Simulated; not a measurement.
Level of theory: DFT PBE, scalar-relativistic, plane waves, PAW. All cells share a 420 eV cutoff and Γ-centred k meshes spaced at most about 0.3 Å⁻¹ (about 0.25 or finer for metals, 2π included). No spin polarisation.

Temperature and zero-point effects are left out.

Compare these two cells of Mg₃Zr₂CuSi₃, each relaxed at this level.

A.

Space group P6_3/mcm (No. 193). a = 7.954 Å, b = 7.954 Å, c = 5.952 Å, α = 90.00°, β = 90.00°, γ = 120.00°
```json
{"atom": "Mg", "site": "6g", "symmetry": "m2m", "x": "0.7274", "y": "0.0000", "z": "0.7500"}
{"atom": "Zr", "site": "4d", "symmetry": "3.2", "x": "0.6667", "y": "0.3333", "z": "0.5000"}
{"atom": "Si", "site": "6g", "symmetry": "m2m", "x": "0.0000", "y": "0.6054", "z": "0.2500"}
{"atom": "Cu", "site": "2b", "symmetry": "-3.m", "x": "0.0000", "y": "0.0000", "z": "0.5000"}
```

B.

Space group P-6m2 (No. 187). a = 6.158 Å, b = 6.158 Å, c = 5.110 Å, α = 90.00°, β = 90.00°, γ = 120.00°
```
atom  site  symmetry       x       y       z
  Mg    3k       mm2  0.9989  0.4995  0.5000
  Zr    1b      -6m2  0.0000  0.0000  0.5000
  Zr    1c      -6m2  0.3333  0.6667  0.0000
  Si    3j       mm2  0.7960  0.2040  0.0000
  Cu    1a      -6m2  0.0000  0.0000  0.0000
```

**Question.** Which is lower in energy, and by how much?

**Answer.** A is lower, by 0.34 eV/atom. A has space group P6_3/mcm (No. 193), 18.1 Å³/atom and no gap on its mesh; B has space group P-6m2 (No. 187), 18.6 Å³/atom and no gap. Counting Si atoms around Cu, Mg and Zr (those within 1.25 times the shortest such distance or 1.15 times the sum of covalent radii, 1.27 where that leaves under three; a plus sign parts nearer from farther groups; the shortest distance is added where it exceeds 1.18 times the sum of covalent radii), A has Mg 3+2, Zr 6, Cu 6 from 3.5 Å and B has Mg 4 from 3.0 Å, Zr 6, Cu 3. B holds Si–Si units of three or more atoms (shortest 2.39 Å); in A the shortest Si–Si distance is 3.42 Å. Both come from invented guesses.

Cells relaxed within their symmetry can be saddle points.
